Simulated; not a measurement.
Charge transition levels of an added As started as a split pair with a Ga atom in zincblende GaAs

Supercell of 65 atoms (a = 11.320 Å, b = 11.320 Å, c = 11.320 Å, α = 90.00°, β = 90.00°, γ = 90.00°), the single k point (¼, ¼, ¼) without its symmetry partners, the program with PAW and plane waves, without spin–orbit coupling. Each charge state was relaxed with PBEsol; where several starts ran, each row takes the lowest. The valence top and gap of the host come from its small cell on a dense mesh, with the band extrema sought between the mesh points, lined up by the mean potential. Energies hold the monopole and alignment terms (assumed dielectric constant 12.9) and put the Fermi level at the host's valence top.

PBEsol (host gap 0.42 eV):

| charge | energy less that of q = +1 (eV) | moment (μB) | nearest atoms to the placed atom or the middle of the vacant sites (Å) |
| --- | --- | --- | --- |
| +1 | 0.000 | 0 (no spin) | Ga 2.32, As 2.39, Ga 2.67, As 3.03 |
| 0* | 0.425 | 1.0 | Ga 2.35, As 2.43, As 2.44, Ga 3.01 |
| −1 | 1.034 | 0 (no spin) | Ga 2.37, As 2.43, As 2.45, Ga 3.02 |
| −2* | 2.040 | 0.8 | Ga 2.38, Ga 2.38, As 2.39, Ga 2.98 |
| −3* | 3.679 | 0 (no spin) | Ga 2.38, Ga 2.38, As 2.39, Ga 2.98 |

Problem. Where do the PBEsol transition levels lie? A level (q/q′) is [E(q′) − E(q)]/(q − q′).

Solution. Among the charges computed, from the valence top: (+1/0) at 0.43 eV (with a starred state), above the gap; (0/−1) at 0.61 eV (with a starred state), above the gap; (−1/−2) at 1.01 eV (with a starred state), above the gap; (−2/−3) at 1.64 eV (with a starred state), above the gap.

* the charge sits partly or wholly in a band of the host, so this cell can't place a level with this state, and a match or miss with it says little.

A level within a few tenths of an eV of an edge may be shallow, or near the edge only because that functional's gap is too small. A cell of this size at one k point can't place a shallow carrier.

Each state relaxed from few starts and may have missed a lower structure; the structure can change with the charge, also beyond the atoms listed.

The alignment term reaches 0.67 eV here, and the levels are uncertain by a good part of that.

By PBEsol the host's top filled band at this k point lies 0.24 eV below the valence top and its lowest empty band 0.61 eV above the conduction edge. A charge in those bands shifts the levels by as much, and the point-charge term doesn't apply to it.

A level outside the gap means that one of its two charge states isn't stable for a Fermi level in the gap, in this cell.

Of the charges computed, +1 is lowest in energy across the PBEsol gap, but only tentatively, because its crossing with the negative state lies close to the conduction edge. The clearer result is the change in bonding between +1 and −1. In the positive state the added As has one short Ga and one short As contact, with a further Ga at 2.67 Å that is at most weakly bound. In the negative state it has one Ga and two As neighbours at ordinary bond lengths. This suggests that the added electrons help the atom towards the threefold bonding with a lone pair that is familiar from trivalent arsenic.

Such a rearrangement could favour capture of two electrons together, but the neutral state is too poorly placed to show whether it is skipped. The host gap is far below the measured one, as expected of a semilocal functional without the derivative discontinuity, so the results don't rule out an acceptor level within the true gap of GaAs.

Timing: 8 of the runs behind this (inputs of 2 to 65 atoms) needed 1.6 to 39 s of wall time each (median 20 s), on 2 to 8 threads of Arm Neoverse V2 (where recorded), plus one NVIDIA GB300 GPU for 6 of the runs. For example: PBEsol single point (3 runs, 2 to 4 atoms), 1.6 to 8.4 s each on 2 to 8 threads, plus one NVIDIA GB300 GPU for one of the runs; PBEsol relaxation (4 runs, 65 atoms), 15 to 39 s each on one NVIDIA GB300 GPU, with 8 threads. Launch command of the longest: `dft run in.yaml --threads 8 --pin off --max-ram 118750MiB --runs-dir r --events-out ev --progress --plain --backend cuda --devices 0,`. Each time covers all that its run computed. Some machines were shared with other jobs. The program was a development build.
